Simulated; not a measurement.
Level of theory: DFT PBE, scalar-relativistic, plane waves, PAW. All cells share a 420 eV cutoff and Γ-centred k meshes spaced about 0.3 Å⁻¹ or finer (0.25 for metals, 2π included). No spin polarisation.

Structures of GaSe4, relaxed with PBE:

A. Space group P4_2/mcm (No. 132), tetragonal, a = 5.556 Å, c = 9.466 Å. Ga has 4 Se at 2.45 Å; Se is surrounded by 1 Se at 2.36 Å and 1 Ga at 2.45 Å.

B. Space group P-42_1c (No. 114), tetragonal, a = 5.340 Å, c = 9.745 Å. Ga has 4 Se at 2.48 Å; Se is surrounded by 1 Se at 2.38 Å and 1 Ga at 2.48 Å.

C. Space group P-3m1 (No. 164), trigonal, a = 3.789 Å, c = 21.973 Å. Ga is surrounded by 1 Ga at 2.46 Å and 3 Se at 2.49 Å; Se on its first site is surrounded by 3 Ga at 2.49 Å; Se on its second site is surrounded by 3 Se at 2.68 Å; Se on its third site is surrounded by 6 Se at 2.68 Å; 1 more site not described.

With PBE the energies per atom relative to A are: B −32 meV, C −54 meV.

Task: What do the differences become with r2SCAN (500 eV) at these PBE geometries?

Result: Two of them come within 10 meV/atom on cells that aren't relaxed at this level, so their order isn't resolved.

```csv
cell,group,"coarse PBE screen (meV/atom, to 10)","PBE, fine mesh (meV/atom)",r2SCAN at the PBE cell (meV/atom),r2SCAN pressure (GPa),gap PBE (eV),gap r2SCAN (eV)
A,P4_2/mcm,0,0,0,-1.6,0.00,0.00
B,P-42_1c,-20,-32,-37,-1.6,0.00,0.00
C,P-3m1,-40,-54,-28,-1.5,0.41,0.56
```

Energies count from A, gaps are read on the mesh, and pressure is positive in compression.

For metals, differences of a few meV/atom aren't resolved. Weakly bound directions are ill-defined at this level, which has no dispersion term (P4_2/mcm, P-42_1c, P-3m1), and this can change margins and order among such cells. Kohn–Sham gaps at this level usually fall short of measured ones. With atoms moved at random, C came back. A and B had no clear such test and can be saddle points.

Wall times with 10 atoms in the input, where recorded: r2SCAN single point (3 runs), 1.7 to 1.9 min each; PBE cell relaxation (3 runs), 2 to 4.1 min each. They ran on one thread of Intel Xeon at 2.7 GHz. Launch command: `dft run input.yaml --threads 1 --pin off --max-ram 2560MiB --backend cpu --events-out ev --progress --plain --runs-dir out`. This isn't a like-for-like benchmark. The hosts were shared with other jobs. The program was a development build.
